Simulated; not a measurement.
# B: what a guessed cell relaxes into, part 2 of 2

Aim: relax a trial structure of B and see where it ends.

DFT PBE, scalar-relativistic, plane waves, PAW.

### Step 4. Relaxation on the finer mesh

The end of the coarse run is made exact in the group found at a tolerance of 0.06 Å and reduced to its primitive cell, now 3 atoms.

Input file input.yaml:

```yaml
crystal:
  lattice:
    - [2.6992105764, 0.0, 0.0]
    - [0.0, 2.6992105764, 0.0]
    - [0.0, 0.0, 2.6992105764]
  atoms:
    - { symbol: B, position: [0.5, 0.0, 0.0] }
    - { symbol: B, position: [0.0, 0.5, 0.0] }
    - { symbol: B, position: [0.0, 0.0, 0.5] }
basis:
  ecutwfc: 420
kpoints:
  mp_grid: { grid: [18, 18, 18] }
hamiltonian:
  xc: pbe
scf:
  occupations: { method: gaussian, width: 0.1 }
output:
  forces: true
  stress: true
  eigenvalues: true
  write_density: true
  write_potential: true
  elf: true
  volumetric_format: npy
relax:
  adjacent_minimum: "off"
  f_tol: 0.01
  max_steps: 80
  cell: { stress_tol: 0.05 }
```

Launch:

```sh
$ dft run input.yaml --threads 1 --pin off --max-ram 2560MiB --backend cpu --events-out ev --progress --plain --runs-dir out
```

The log of the run (excerpt; [...] marks lines left out):

```text
Warning: RAYON_NUM_THREADS=1 ignored (pool sized by the plan → 1); use --threads N
[...]
Pseudopotentials: kind: paw
Pseudopotential: B, paw, valence charge 3, recommended cutoff 420 eV (normal), B.paw
Functional definition: PBE
[...]
Crystal: 3 atoms, lattice volume = 19.666 Å³
Basis set: ecut = 420 eV, 389 PW (Γ), exchange–correlation on 40×40×40 points (8 copies of the dense FFT grid, shifted against one another)
Bands: 9, of which v1, the nominal top of the filled ones, is band 5 counted from 1 (4 counted from 0)
Symmetry: 48 space group operations
Space group: Pm-3m (ITA 221), of the structure as read, at distance tolerance 2.7e-5 Å
k-points: 220 of 5832
[...]
SCF iter   1: F=—  HF=-465.401997 eV  |F-HF|=—  |Δ(HF+E_count)|=         —  Δρ=4.35e-3  dr2=1.90e-3  ethr=1.77e-3  ⟨swp⟩=4.6  Hψ=12294  notcnv=0
[...]
       -0.004316      -0.000000       0.000000
       -0.000000      -0.004316      -0.000000
        0.000000      -0.000000      -0.004316
  P = ⅓ Tr σ = -0.0043 GPa (-0.043 kbar)
--- Band table (eV; the first three rows and the last of 220) ---
  k-point 0: bands = ["-5.5296", "7.6938", "7.6938", "7.6938", "15.5926", "15.5926", "17.9356", "21.3222", "21.3222"]
[...]
--- Relaxed structure (3 steps of the walk, 3 accepted, 1 SCFs on fresh bases) ---
  F+E_penalty+E_count = -465.40264542 eV   max|allowed force component| = 1.446e-30 eV/Å   (the final SCF, on the basis selected at the relaxed cell)
  cell:  # Å, volume = 19.6000 Å³
    - [2.696198614795267, -8.024708101613482e-36, -1.2037062152420224e-35]
    - [2.0061770254033702e-35, 2.696198614795267, 0.0]
    - [0.0, 0.0, 2.696198614795267]
  atoms:
    - { symbol: B, position: [0.49999999999999994, -1.1148687562269804e-36, 5.612805891193611e-50] }
    - { symbol: B, position: [-9.90994449979468e-37, 0.49999999999999994, 2.22973751245365e-36] }
    - { symbol: B, position: [7.927955599834738e-36, 1.4864916749698654e-36, 0.49999999999999994] }
```

It took 5.8 s on 1 thread of Intel Xeon 6975P-C (Granite Rapids), shared host; peak memory 0.36 GiB.

Step by step:

| step | energy from step 1 (eV/cell) | largest force component (eV/Å) | pressure (GPa) | volume (Å³) |
| --- | --- | --- | --- | --- |
| 1 | 0.0000 | 0.0000 | -0.83 | 19.67 |
| 2 | -0.0002 | 0.0000 | -0.41 | 19.63 |
| 3 | -0.0003 | 0.0000 | 0.00 | 19.60 |
| 4 | -0.0002 | 0.0000 | 0.00 | 19.60 |

Step 1 is the start. Step 4 repeats the geometry before it on a plane-wave basis chosen anew for that cell, so its energy need not be comparable with the rows above.

|  | before | after | change |
| --- | --- | --- | --- |
| a (Å) | 2.699 | 2.696 | -0.1 % |
| b (Å) | 2.699 | 2.696 | -0.1 % |
| c (Å) | 2.699 | 2.696 | -0.1 % |
| volume (Å³/atom) | 6.56 | 6.53 | -0.3 % |
| shortest distance (Å) | 1.909 | 1.907 | -0.1 % |
| space group (0.01 Å) | Pm-3m | Pm-3m | same |

The run keeps the 48 symmetry operations of the start, so it could not have lowered the symmetry.

Density in a lattice plane of the grid's cell (edges 2.70 and 2.70 Å, at 0.000 of the third edge), which holds B.

Ten even steps from ' ' (0.23 e/Å³) to '@' (0.72 e/Å³):
```
::::--==++**%%@@@@%%**==::==**%%@@@@%%**++==--::
------==++##%%@@@@@@##**++**##@@@@@@%%##++==----
====++++**##%%@@@@@@@@%%##%%@@@@@@@@%%##**++++==
********####%%%%%%%%%%%%%%%%%%%%%%%%%%####******
%%%%%%%%%%%%##########******##########%%%%%%%%%%
@@@@@@@@@@%%##****++++++==++++++****##%%@@@@@@@@
@@@@@@@@@@%%##**++==----------==++**##%%@@@@@@@@
****##%%@@%%##++==--::::::::::--==++##%%@@%%##**
::==++##%%%%**++--::::......::::--++**%%%%##++==
  ..==**##%%**++--::....  ....::--++**%%##**==..
::==++##%%%%**++--::::......::::--++**%%%%##++==
****##%%@@%%##++==--::::::::::--==++##%%@@%%##**
@@@@@@@@@@%%##**++==----------==++**##%%@@@@@@@@
@@@@@@@@@@%%##****++++++==++++++****##%%@@@@@@@@
%%%%%%%%%%%%##########******##########%%%%%%%%%%
********####%%%%%%%%%%%%%%%%%%%%%%%%%%####******
====++++**##%%@@@@@@@@%%##%%@@@@@@@@%%##**++++==
------==++##%%@@@@@@##**++**##@@@@@@%%##++==----
::::--==++**%%@@@@%%**==::==**%%@@@@%%**++==--::
::::::--++**%%@@@@##==::  ::==##@@@@%%**++--::::
```
Columns run along the first of these edges and rows up along the second, over one cell in 24 and 20 even steps from the bottom left corner. Atoms in the plane (fractional): B at (0.50, 0.00), B at (0.00, 0.50).

ELF in the same plane.

Ten even steps from '0' (0.01) to '9' (0.75):
```
122356664200000246665322
233457776421012467775433
445678887643234678887654
566789999865556899998766
667889999887678899998876
556789999887778899998765
234679998876667889997643
112457887765556778875421
000246777654445677764200
000135676544344567653100
000246777654445677764200
112457887765556778875421
234679998876667889997643
556789999887778899998765
667889999887678899998876
566789999865556899998766
445678887643234678887654
233457776421012467775433
122356664200000246665322
112345653100000135654321
```
Columns run along the first of these edges and rows up along the second, over one cell in 24 and 20 even steps from the bottom left corner. Atoms in the plane (fractional): B at (0.50, 0.00), B at (0.00, 0.50).

Both are smooth fields of the valence electrons: close to the nuclei they are not physical.

Maxima of ELF outside the ion cores: 0.76 on the B–B line, 1.0 Å from B.

### Step 5. A further run, with the input changed

Input file input.yaml:

```yaml
crystal:
  lattice:
    - [2.6961986148, 0.0, 0.0]
    - [0.0, 2.6961986148, 0.0]
    - [0.0, 0.0, 2.6961986148]
  atoms:
    - { symbol: B, position: [0.5, 0.0, 0.0] }
    - { symbol: B, position: [0.0, 0.5, 0.0] }
    - { symbol: B, position: [0.0, 0.0, 0.5] }
basis:
  ecutwfc: 420
kpoints:
  mp_grid: { grid: [18, 18, 18] }
hamiltonian:
  xc: pbe
scf:
  occupations: { method: gaussian, width: 0.1 }
  mixing: { algorithm: anderson, beta: 0.005, ndim: 1 }
  max_iter: 80
output:
  forces: true
  eigenvalues: true
  stress: true
```

Launch:

```sh
$ dft run input.yaml --threads 1 --pin off --max-ram 2560MiB --backend cpu --events-out ev --progress --plain --runs-dir out
```

The log of the run (excerpt; [...] marks lines left out):

```text
Warning: RAYON_NUM_THREADS=1 ignored (pool sized by the plan → 1); use --threads N
[...]
[... 3 set-up lines as earlier in the session ...]
[...]
Crystal: 3 atoms, lattice volume = 19.600 Å³
Basis set: ecut = 420 eV, 389 PW (Γ), exchange–correlation on 40×40×40 points (8 copies of the dense FFT grid, shifted against one another)
Bands: 9, of which v1, the nominal top of the filled ones, is band 5 counted from 1 (4 counted from 0)
[... 2 set-up lines as earlier in the session ...]
k-points: 220 of 5832
[...]
SCF iter   1: F=—  HF=-465.402172 eV  |F-HF|=—  |Δ(HF+E_count)|=         —  Δρ=4.37e-3  dr2=1.94e-3  ethr=1.77e-3  ⟨swp⟩=4.6  Hψ=12291  notcnv=0
[...]
SCF iter  36: F=-465.402645 eV  HF=-465.402645 eV  |F-HF|=7.28e-12  |Δ(HF+E_count)|=  9.09e-13  Δρ=7.72e-7  dr2=5.42e-11  ethr=1.00e-12  ⟨swp⟩=1.0  Hψ=6726  notcnv=0
[...]
SCF converged after 36 iterations
Free energy (F): -465.402645 eV
[...]
E sigma→0 (E₀):  -465.400872 eV
Entropy (-TS):   -0.003546 eV (-1.182 meV/atom)
Fermi energy:    11.347416 eV
[...]
--- Forces (eV/Å), atoms counted from 1 ---
  atom   1  B      0.00000000    -0.00000000    -0.00000000
  atom   2  B      0.00000000    -0.00000000     0.00000000
  atom   3  B      0.00000000     0.00000000    -0.00000000
[...]
--- Stress (GPa, compression-positive) ---
       -0.004294       0.000000       0.000000
       -0.000000      -0.004294       0.000000
        0.000000       0.000000      -0.004294
  P = ⅓ Tr σ = -0.0043 GPa (-0.043 kbar)
--- Band table (eV; the first three rows and the last of 220) ---
  k-point 0: bands = ["-5.5296", "7.6938", "7.6938", "7.6938", "15.5926", "15.5926", "17.9356", "21.3222", "21.3222"]
[...]
```

Run time: 6.3 s. Hardware: 1 thread of Intel Xeon 6975P-C (Granite Rapids), shared host; peak memory 0.38 GiB.

### Step 6. Can this result be trusted?

This run ends as converged. That alone doesn't make the input a sound one.

In the input, scf.mixing.algorithm is anderson; scf.mixing.beta is 0.005; scf.mixing.ndim is 1. What could go wrong: mixing too weak. The residual crept for many cycles and then fell at once, which so weak a step can't do by itself: the program changed its mixing. Several mixing settings were changed at once, so this run can't tell how much each is to blame.

The way back: delete scf.mixing.algorithm, scf.mixing.beta and scf.mixing.ndim (the default then holds).

| run | ending | energy change | pressure (GPa) | gap (eV) | force (eV/Å) | cycles | time |
| --- | --- | --- | --- | --- | --- | --- | --- |
| step 4 | converged | 0 | 0.0 | 0.00 | 0.00 | - | 5.8 s |
| altered | converged | 0.0 meV/atom | 0.0 | 0.00 | 0.00 | 36 | 6.3 s |

Same state: the changed mixing leaves the energy within 0.5 meV/atom.

### Step 7. Outcome

The summary covers parts 1 to 2. Changes of volume or cell count from the first structure of part 1.

| quantity | value |
| --- | --- |
| symmetry at the end (tolerance 0.05 Å) | space group Pm-3m (No. 221) |
| conventional cell | a = 2.696 Å, b = 2.696 Å, c = 2.696 Å, α = 90.00°, β = 90.00°, γ = 90.00° |
| volume | 6.53 Å³/atom |
| energy over the standard state | +0.78 eV/atom |
| gap on the mesh | none (metal) |

**Reading.** The symmetry goes from space group Fm-3m (No. 225) to space group Pm-3m (No. 221), and the volume per atom shrinks by 24.3 % from the first guess. It lies above the element's standard state, so it is metastable at best. No finished test with a distortion of lower symmetry is shown, so the end may be a saddle point.
